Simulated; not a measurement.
# ZrS2 (P-6m2): further runs

The runs below take ZrS2 through single point, with HSE06 form with a typed share of exact exchange.

All numbers are computed with an electronic-structure code; they aren't measurements. Logs are shortened: lines on timing, memory, paths and dates and some standing lists are left out, and cuts for length are marked.

## (1) Starting point

It takes space group P-6m2 (No. 187, hexagonal). The conventional cell has a = 4.275 Å, b = 4.275 Å, c = 3.609 Å, α = 90.00°, β = 90.00°, γ = 120.00°. Zr (site symmetry -6m2) has 3 S at 2.47 Å as nearest neighbours. Around S (site symmetry -6m2) lie 3 Zr at 2.47 Å. Around S (site symmetry -6m2) lie 6 S at 3.06 Å and 6 Zr at 3.06 Å.

The cell was built by a generator and needn't be a form met in nature.

## (2) Single point, HSE06 form with a typed share of exact exchange

input.yaml

```yaml
crystal:
  lattice:
    - [4.2754, 0.0, 0.0]
    - [-2.1377, 3.70261, 0.0]
    - [0.0, 0.0, 3.609]
  atoms:
    - { symbol: Zr, position: [0.66667, 0.33333, 0.5] }
    - { symbol: S, position: [0.0, 0.0, 0.5] }
    - { symbol: S, position: [0.33333, 0.66667, 0.0] }
hamiltonian:
  xc: { exchange: pbe, correlation: pbe, exx: { coeff: 0.25, omega: 0.2 } }
  pseudopotentials: { kind: paw }
kpoints:
  mp_grid: { grid: [4, 4, 4] }
scf:
  occupations: { method: fermi_dirac, width: 0.05 }
output:
  forces: true
  stress: true
  eigenvalues: true
```

Potentials or basis: built-in PAW.

Launch:

```sh
$ dft run input.yaml --threads 2 --pin off --max-ram 5632MiB --backend cpu --events-out ev --progress --plain --runs-dir out
```

Standard output:

```text
Warning: the atoms were moved onto the symmetric positions of the space group found under crystal.symmetry.tolerance 1.0e-5 (fractional; no operation is sought that the atoms, as they stand in a round, miss by more than twice it, and no atom is moved by as much as it), and the run uses the moved positions. Before a round's move an operation carried an atom to 4.28e-5 Å from where it should land, the largest such distance. Atom 0 (counting from 0) moved farthest, by 2.47e-5 Å; the longest move in fractions of the cell, of whichever atom, is 0.47 of the tolerance, in 1 round. To run the atoms as typed, lower crystal.symmetry.tolerance until the operations that they miss are no longer found, or set crystal.symmetry.detect: false (a key that needs symmetry detection or time reversal refuses this as the deck is read). The positions used, in the order of the run's atom list: position: [0.6666666666666666, 0.3333333333333333, 0.5]; position: [0.0, 0.0, 0.5]; position: [0.3333333333333333, 0.6666666666666666, 0.0]; The lattice was moved too: crystal.lattice keeps the space group found at crystal.symmetry.tolerance 1.0e-5 only nearly: the operation that it misses by the most changes a squared length by the fraction 2.33e-6. The run uses the lattice that is a stretch of the typed one, with no rotation, onto the one that keeps every operation to a double's rounding (on a very oblique basis the stretch itself rounds by more); the deck's lattice vector that moved farthest moved by 2.88e-6 Å. To run the lattice as typed, set crystal.symmetry.tolerance under 2.33e-6, the least fraction by which an operation that the lattice misses changes a squared length (the same key also sets how far an atom may lie from its image, so lowering it can lose operations that the atoms keep only within it), or set crystal.symmetry.detect: false, as for the atoms. crystal.lattice made exact, in Å and degrees: [[4.275402880205171, 0.0, 0.0], [-2.1377014401025853, 3.702607505670835, 0.0], [0.0, 0.0, 3.609]]. Pasted over the deck's crystal.lattice, beside positions in fractional coordinates, it runs the same cell (given as lengths and angles, that cell in the form's own orientation, a rigid turn of the misfit's size from the one run here, for which a checkpoint.post_process_only pass over this run's state can be refused: where this run relaxes nothing, give such a pass this deck's own crystal.lattice, as typed; behind a relaxation, as crystal.lattice, the state's own cell, identity.cell in its checkpoint.json), and a matrix so pasted ends this notice, except on a very skew basis of the lattice, where the rounding of the pasted numbers themselves can read as a misfit: the cell is then moved again, and that move is told again. The lattice as run is in this notice's lattice.as_run_ang field (Run.prep()["deck_notices"] in Python, the deck_notice line of an events file, deck_notices of dft run --dry-run=json, or deck_notices in record.json in the deck's checkpoint.write directory).
Warning: output.stress: scf.convergence.dr2_threshold = 1e-7 eV (the SCF's general default) is looser than the 3e-10 eV advised for a printed stress (1e-10 eV for each atom of the cell: 3). What an SCF threshold leaves in a stress goes as its square root, and in the free energy as the threshold itself, and one threshold admits the most on a small cell: of the crystals measured, under no hybrid functional and no lock of the moments, on runs that ended without the residual-converged pass, on stresses that held no estimate of that error, the worst erred by over 100 MPa in a component at 1e-7 eV an atom and by under 5 at 1e-10. Set scf.convergence.dr2_threshold to 3e-10 eV or tighter. The threshold is an SCF's pass mark: one that does not reach it within its budget of iterations ends unconverged, or closes short of it on a stop that the run arms, and scf.convergence.dr2_threshold's page says what that costs each kind of run
Warning: output.stress: scf.exx.energy_threshold = 1e-6 eV is looser than the 3e-8 eV advised for a stress under a hybrid functional (1e-8 eV for each atom of the cell: 3). Every SCF of the exchange loop can meet its threshold on dr2 while the loop round them stops early: no threshold on dr2 bounds what that leaves in the stress. Set scf.exx.energy_threshold to 3e-8 eV or tighter. The threshold is the loop's pass mark: a loop that does not reach it within its budget of cycles ends unconverged, and scf.exx.energy_threshold's page has the law
Warning: RAYON_NUM_THREADS=2 ignored (pool sized by the plan → 2); use --threads N
Engine: dft, aarch64-unknown-linux-gnu
Pseudopotentials: kind: paw
Pseudopotential: Zr, paw, valence charge 12, recommended cutoff 420 eV (normal), Zr.paw
Pseudopotential: S, paw, valence charge 6, recommended cutoff 420 eV (normal), S.paw
Functional definition: unnamed
  parameter a_1 = 0.25
  parameter omega_1 = 0.2/angstrom
  exchange = pbe_x + (-a_1)*pbe_x_sr(omega_1) + a_1*exact_x_sr(omega_1)
  correlation = pbe_c
Crystal: 3 atoms, lattice volume = 57.131 Å³
Basis set: ecut = 420 eV, 1123 PW (Γ), exchange–correlation on 60×60×50 points (8 copies of the dense FFT grid, shifted against one another)
Bands: 16, of which v1, the nominal top of the filled ones, is band 12 counted from 1 (11 counted from 0)
Symmetry: 12 space group operations
Space group: P-6m2 (ITA 187), of the structure as read, at distance tolerance 3.9e-5 Å
k-points: 12 of 64 (time reversal used)
Non-local potential: Zr, projectors of the file, l = 0: 3, l = 1: 2, l = 2: 2, l = 3: 2
Non-local potential: S, projectors of the file, l = 0: 2, l = 1: 2, l = 2: 2
PAW form: soft (Blöchl's): semilocal exchange-correlation on the pseudo side does not see the compensation charge
PAW frozen core: Zr, regenerated for the run's functional, and the local potential with it (the file was generated under x = pbe(κ = 0.804, μ = 0.2195149727645171), c = pbe(β = 0.06672455060314922))
PAW frozen core: S, regenerated for the run's functional, and the local potential with it (the file was generated under x = pbe(κ = 0.804, μ = 0.2195149727645171), c = pbe(β = 0.06672455060314922))
PAW one-centre angular grid: Zr, 590 points (default); XC on 64 Gauss nodes
PAW one-centre angular grid: S, 110 points (default); XC on 64 Gauss nodes
Initial density: superposition of atomic densities (neutral atoms: chi_scale 0, normalization atom), corrected by the library's trained network
Initial wavefunctions: pseudopotential atomic-orbital guess
Functional: x = pbe(κ = 0.804, μ = 0.2195149727645171), c = pbe(β = 0.06672455060314922), warm-up for x = pbe(κ = 0.804, μ = 0.2195149727645171) + 0.25 (exact − pbe) at short range (hse, ω = 0.2 Å⁻¹), c = pbe(β = 0.06672455060314922)
SCF iter   1: F=—  HF=-5990.980890 eV  |F-HF|=—  |Δ(HF+E_count)|=         —  Δρ=5.95e-3  dr2=2.31e-2  ethr=1.77e-3  ⟨swp⟩=5.9  Hψ=809  notcnv=0
preconditioner: auto → none  [insulator: Δε(μ)=0.143 eV  Ē_g=7.724 eV  σ=0.050 eV  W_gap=0.61  n_scr=8 (ndim 8)  ℏωp=19.7 eV  f_vac=0.000  D(μ)=1.17/eV (n_scr^D=8)]
iter 2 solved again at ethr=4.73e-6 eV; its pass at ethr=9.64e-5 eV (dr2=1.13e-3 eV) is discarded
SCF iter   2: F=—  HF=-5990.978825 eV  |F-HF|=—  |Δ(HF+E_count)|=   2.06e-3  Δρ=1.92e-3  dr2=9.93e-4  ethr=4.73e-6  ⟨swp⟩=3.7  Hψ=819  notcnv=0
eigensolver tolerance schedule: the retry pair's looser diagonalisation over-reported the residual by 0.14 of it (diagonalisation noise at 0.15 of the residual, at the tolerance the schedule requests for it); recorded, not acted on — ethr = c·dr2/N_el stays at c = 1.0e-1
SCF iter   3: F=—  HF=-5990.979737 eV  |F-HF|=—  |Δ(HF+E_count)|=   9.12e-4  Δρ=7.46e-4  dr2=1.41e-4  ethr=4.14e-6  ⟨swp⟩=2.8  Hψ=357  notcnv=0
SCF iter   4: F=—  HF=-5990.979958 eV  |F-HF|=—  |Δ(HF+E_count)|=   2.21e-4  Δρ=5.37e-5  dr2=2.28e-6  ethr=5.89e-7  ⟨swp⟩=3.4  Hψ=428  notcnv=0
SCF iter   5: F=—  HF=-5990.979958 eV  |F-HF|=—  |Δ(HF+E_count)|=   1.31e-7  Δρ=1.48e-5  dr2=6.02e-8  ethr=9.51e-9  ⟨swp⟩=3.7  Hψ=472  notcnv=0
SCF iter   6: F=—  HF=-5990.979958 eV  |F-HF|=—  |Δ(HF+E_count)|=   3.60e-8  Δρ=1.98e-6  dr2=1.93e-9  ethr=2.51e-10  ⟨swp⟩=3.6  Hψ=436  notcnv=0
[... 20 lines left out ...]
Frozen-core exchange: fock
SCF iter   1: F=—  HF=-5994.418170 eV  |F-HF|=—  |Δ(HF+E_count)|=         —  Δρ=3.83e-5  dr2=7.01e-7  ethr=3.45e-7  ⟨swp⟩=5.2  Hψ=548  notcnv=0
preconditioner: auto → none  [insulator: Δε(μ)=0.552 eV  Ē_g=9.062 eV  σ=0.050 eV  W_gap=0.99  n_scr=8 (ndim 8)  ℏωp=19.7 eV  f_vac=0.000  D(μ)=0.03/eV (n_scr^D=0)]
SCF iter   2: F=—  HF=-5994.418171 eV  |F-HF|=—  |Δ(HF+E_count)|=   2.79e-7  Δρ=2.59e-5  dr2=4.60e-7  ethr=2.86e-9  ⟨swp⟩=3.8  Hψ=456  notcnv=0
SCF iter   3: F=—  HF=-5994.418171 eV  |F-HF|=—  |Δ(HF+E_count)|=   5.85e-8  Δρ=1.31e-5  dr2=3.54e-8  ethr=1.80e-9  ⟨swp⟩=2.4  Hψ=346  notcnv=0  defer=2
SCF iter   4: F=—  HF=-5994.418171 eV  |F-HF|=—  |Δ(HF+E_count)|=   9.22e-9  Δρ=4.72e-6  dr2=2.74e-8  ethr=1.46e-10  ⟨swp⟩=4.0  Hψ=551  notcnv=0  defer=1
SCF iter   5: F=-5994.418171 eV  HF=-5994.418171 eV  |F-HF|=1.89e-10  |Δ(HF+E_count)|=   8.17e-9  Δρ=7.76e-7  dr2=3.00e-10  ethr=1.10e-10  ⟨swp⟩=2.6  Hψ=354  notcnv=0  defer=1
SCF 3 converged in 5 iterations: F = -5994.418171 eV  dr2 = 3.00e-10
  Residual-converged pass: ⟨swp⟩=3.0  Hψ=425  notcnv=0  max |occ|·‖R‖ = 2.3e-6 eV (tolerance 2.4e-6 eV)  dr2=2.02e-10  dr2_onsite=5.53e-12  max |Δocc| = 1.3e-13
hybrid outer 2: dexx = +3.362e-7 eV, tail = 4.11e-9 eV, Δε = 2.43e-3 eV (about 4.08e-5 eV left of the loop's levels)
hybrid SCF converged: 2 outer / 11 inner (+7 warm-up), last move |dexx| = 3.36e-7 eV, tail = 4.11e-9 eV
Stability not checked: this state was not tested for a lower state beside it, because the functional holds exact exchange (a hybrid, or Hartree-Fock), whose exchange loop this test does not read (fock_operator; see scf.lower_state_search)
Free energy (F): -5994.418171 eV
Frozen-core exchange: fock
Harris-Foulkes:  -5994.418171 eV  (|F-HF|=1.89e-10)
Internal energy: -5994.417685 eV  (E = F + TS)
E sigma→0 (E₀):  -5994.417928 eV
Entropy (-TS):   -0.000486 eV (-0.162 meV/atom)
Fermi energy:    10.521143 eV
--- Per-component energies (eV) ---
  E_band       = -139.238989
  E_kinetic    = 544.656672
  E_local      = -872.438994  (includes V_loc(G=0)·N_el)
  E_nonlocal   = 133.988064
  E_hartree    = 272.635084
  E_xc         = -285.982091
  E_vxc        = -293.156486  (∫ρ·V_xc dr)
  E_exx        = -54.137176  (= α·E_x^exact, valence–valence)
  E_paw        = -4173.084081  (= ΣΔE_a)
  E_vpaw       = -89.284328  (= ΣTr[D̂ρ^β])
  E_aug_tail   = 0.000026  (compensation charges beyond the density's cutoff)
  E_ewald      = -1559.474213
  E_core_change = -0.580976  (= ΣΔE_core)
  E_smearing   = -0.000486  (= −TS)
  E_closure    = 0.000002  (closes the sum)
  Σ components = -5994.418171   (vs F -5994.418171, Δ=0.00e0)
--- Forces (eV/Å), atoms counted from 1 ---
  atom   1  Zr    -0.00000000    -0.00000000    -0.00000000
  atom   2  S      0.00000000     0.00000000     0.00000000
  atom   3  S     -0.00000000    -0.00000000    -0.00000000
  max |Σ_I F_I| component: 2.22e-16 eV/Å
--- Stress (GPa, compression-positive) ---
       -3.807697       0.000000      -0.000000
        0.000000      -3.807697      -0.000000
       -0.000000      -0.000000       1.135091
  P = ⅓ Tr σ = -2.1601 GPa (-21.601 kbar)
--- Band table (eV; the first three rows and the last of 12) ---
  k-point 0: bands = ["-43.1640", "-19.7527", "-19.7527", "-19.7254", "-5.8310", "-1.9269", "4.3609", "4.3609", "6.9212", "8.8312", "8.8312", "9.5389", "11.2064", "12.6092", "12.6092", "15.5710"]
  k-point 1: bands = ["-43.1585", "-19.8146", "-19.7423", "-19.7423", "-5.3060", "-2.4217", "4.7533", "4.7533", "6.3208", "8.1349", "8.1349", "9.2752", "11.3374", "12.2617", "12.2617", "15.8926"]
  k-point 2: bands = ["-43.1530", "-19.9011", "-19.7318", "-19.7318", "-4.2851", "-3.4659", "5.3118", "5.3118", "6.6818", "7.2966", "7.3922", "7.3922", "11.6122", "11.6122", "14.0914", "15.8912"]
  k-point 11: bands = ["-43.1495", "-19.8882", "-19.8157", "-19.7698", "-3.5960", "-3.2781", "3.9472", "4.0239", "5.9192", "6.6140", "8.2621", "9.6520", "12.5640", "13.3382", "14.0714", "14.4222"]
```

Run time: 12 s. Hardware: 2 threads of Arm Neoverse V2, shared host; peak memory 0.77 GiB.

What came out:

```
Free energy            : -5994.4182 eV
Pressure               : -2.2 GPa
Band gap on the k mesh : 0.55 eV, direct
```

Levels at points of the mesh, in eV from the valence-band top:
```tsv
k point	band 9	band 10	band 11	band 12	band 13	band 14	band 15	band 16
(0.00, 0.00, 0.00)	-3.32	-1.41	-1.41	-0.71	0.96	2.36	2.36	5.33
(0.00, 0.00, -0.50)	-3.56	-2.95	-2.85	-2.85	1.37	1.37	3.85	5.65
(0.00, -0.50, 0.00)	-3.26	-3.10	-1.85	-0.96	1.76	1.92	2.03	4.39
(0.00, -0.50, -0.50)	-3.81	-3.66	-2.07	-0.90	2.25	3.29	3.68	3.94
```

Caveat: the k mesh is coarse (spacing up to 0.44 Å⁻¹), so the values aren't converged, least of all with exact exchange; the PAW data sets come from PBE, with cores solved anew for the run's functional, which leaves a small shift of forces and pressure; the thresholds are loose for stress. A k mesh can miss the band edges.

## (3) Single point, HSE06 form with a typed share of exact exchange

Edit input.yaml of step 2 so:

```diff
@@ -10,3 +10,3 @@
 hamiltonian:
-  xc: { exchange: pbe, correlation: pbe, exx: { coeff: 0.25, omega: 0.2 } }
+  xc: { exchange: pbe, correlation: pbe, exx: { coeff: 0.25, omega: 0.3 } }
   pseudopotentials: { kind: paw }
```

Potentials or basis: built-in PAW.

Launch:

```sh
$ dft run input.yaml --threads 2 --pin off --max-ram 5632MiB --backend cpu --events-out ev --progress --plain --runs-dir out
```

Run time: 11 s. Hardware: 2 threads of Arm Neoverse V2, shared host; peak memory 0.78 GiB.

It converged, with:

```
Free energy            : -5994.3878 eV
Pressure               : -1.9 GPa
Band gap on the k mesh : 0.40 eV, direct
```

Stress tensor (GPa, compression positive):
```
-3.45  0.00  0.00
 0.00 -3.45  0.00
 0.00  0.00  1.19
```

Levels at points of the mesh, in eV from the valence-band top:
```csv
k point,band 9,band 10,band 11,band 12,band 13,band 14,band 15,band 16
"(0.00, 0.00, 0.00)",-3.27,-1.38,-1.38,-0.81,0.93,2.17,2.17,5.13
"(0.00, 0.00, -0.50)",-3.49,-2.89,-2.80,-2.80,1.19,1.19,3.64,5.44
"(0.00, -0.50, 0.00)",-3.19,-3.04,-1.82,-0.94,1.58,1.74,1.85,4.18
"(0.00, -0.50, -0.50)",-3.74,-3.60,-2.03,-0.88,2.08,3.09,3.47,3.74
```

Caveat: the k mesh is coarse (spacing up to 0.44 Å⁻¹), so the values aren't converged, least of all with exact exchange; the PAW data sets come from PBE, with cores solved anew for the run's functional, which leaves a small shift of forces and pressure; the thresholds are loose for stress.

(Part 1 of 2 ends here.)
